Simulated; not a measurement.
**In on a Cu site in LaCu2**

All numbers are calculated (PBE, no spin polarisation, no spin-orbit coupling; PAW set soft_2, 420 eV, k-mesh 3×3×3), not measured.

The relaxed host crystal (no gap at this level of theory):

```yaml
crystal:
  lattice:
    - [4.32451, 0.00000, 0.00000]
    - [-2.16225, 3.74513, 0.00000]
    - [0.00000, 0.00000, 3.89446]
  atoms:
    - { symbol: La, position: [0.00000, 0.00000, 0.00000] }
    - { symbol: Cu, position: [0.33333, 0.66667, 0.50000] }
    - { symbol: Cu, position: [0.66667, 0.33333, 0.50000] }
```

Supercell of 24 atoms, rows of the matrix [[0,0,-2],[-2,0,0],[2,2,0]] times the cell vectors; In on a Cu site at (0.333, 0.667, 0.500) in fractions of the cell above. Atoms are relaxed at the host's cell.

Distances from the In atom (Å), by shell of the perfect crystal:

```csv
shell,perfect crystal,"relaxed, charge 0"
3 Cu,2.50,2.60
6 La,3.17,3.25
```

| charge | gap of the cell on the mesh (eV) |
| --- | --- |
| 0 | 0.00 |

Formation energy of the neutral defect: 0.10 eV, taking atoms from and to the elements' standard states (no corrections for gases), so it belongs to those chemical potentials alone.

Caveats: small supercell, so energies and levels can be off by tenths of an eV; the atoms kept the symmetry of the start, so a distorted state could lie lower.

Wall time of the runs, where recorded: PBE single point (24 atoms), 7.9 s; PBE cell relaxation (3 atoms), 8.9 s; PBE relaxation (24 atoms), 1.9 min. They ran on 8 threads of Arm Neoverse V1. Each time covers all that its run computed. The machines were shared, so the times are rough. The program was a development build.
